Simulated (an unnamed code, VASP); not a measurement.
# TiO in VASP and in the unnamed code

```
Ti O
1.0
    -1.50472    2.60625    2.93706
     3.00943    0.00000    2.93706
     1.50472    2.60625    0.00000
Ti O
2 2
Cartesian
  0.0000 0.0000 0.0000
  1.5047 2.6062 2.9371
  1.5047 0.8687 1.4685
  3.0094 3.4750 4.4056
```

The cell comes from a database or a generator and needn't be the stable form of this composition.

Alike in both runs: task single point; functional LDA; k mesh 7 × 7 × 7; occupations gaussian, width 0.05 eV; collinear spin, antiferromagnetic start.

|  | VASP | unnamed code |
| --- | --- | --- |
| version | VASP 6.6.1 | unnamed code |
| potentials or method | VASP PAW LDA potentials, release 64 (Ti_sv, O) | unnamed-code PAW |
| plane-wave cutoff (eV) | 520 | 420 |
| valence electrons in the cell | 36 | 36 |

```tsv
	VASP	unnamed code	unnamed code less VASP
gap on the k mesh at the Fermi level (eV)	none	none	-
net moment per atom (μB)	0.00	0.00	0.000
```

A gap of «none» marks a metal or a gap that the smearing closes.

Caveats: semilocal functionals often make such compounds metallic where correlation or magnetic order opens a gap, which also shifts bond lengths; the starting moments weren't kept (unnamed code).

Cost of the runs:

- unnamed code: 18 s of wall time on 2 threads of an Arm Neoverse V1, started by `dft run input.yaml --threads 2 --pin off --max-ram 5632MiB --backend cpu --events-out ev --progress --plain --runs-dir out`.

Each run was timed once on a host shared with other jobs, which can slow it. A time includes anything else that the run computed. The unnamed code was a development build. These times show the scale of the cost.
